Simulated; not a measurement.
# Two states of VClO

```
V Cl O
1.0
     3.77188   -0.05552    0.01185
    -0.04847    3.30094   -0.02381
     0.02479   -0.05708    8.01228
V Cl O
2 2 2
Cartesian
  0.0784 1.5740 1.0014
  1.8127 3.1578 7.1483
  3.7034 0.0830 2.6335
  1.7725 1.6214 5.5108
  3.7536 -0.0816 7.5198
  1.9630 1.5364 0.4386
```

Level: PBE, with U_eff = 6.79 eV on V d, U_eff = 6.96 eV on O p (all-electron-ortho-atomic projectors); 420 eV; 5×6×3 (shifted by 0.5, 0.5, 0 steps) mesh; fermi-dirac occupations (width 0.0478 eV); the program, fixed geometry.

State A: V1 down, V2 up (collinear spin). State B: V1 up, V2 up (collinear spin).

Problem. Which state is lower, and how do they differ?

Solution. State A is lower by 1.1 meV an atom at zero smearing.

| state | free energy (meV/atom) | largest moment in a small sphere (μB) | net moment (μB/cell) | gap on mesh (eV) | pressure (GPa) | largest force (eV/Å) |
| --- | --- | --- | --- | --- | --- | --- |
| A | 0.0 | 1.57 | 0.00 | 2.89 | 11.3 | 3.02 |
| B | 1.1 | 1.57 | 4.00 | 2.88 | 11.4 | 2.97 |

Origin: a strained cell with displaced atoms, so it need not be a known compound. Caveats: an odd or shifted mesh can miss the band edges, so this level's true gap may be smaller; atoms or cell far from equilibrium.

Of two timed runs behind this (inputs of 6 atoms), the shorter took 56 s of wall time and the longer 97 s, on one thread (processor not recorded). The program was a development build.
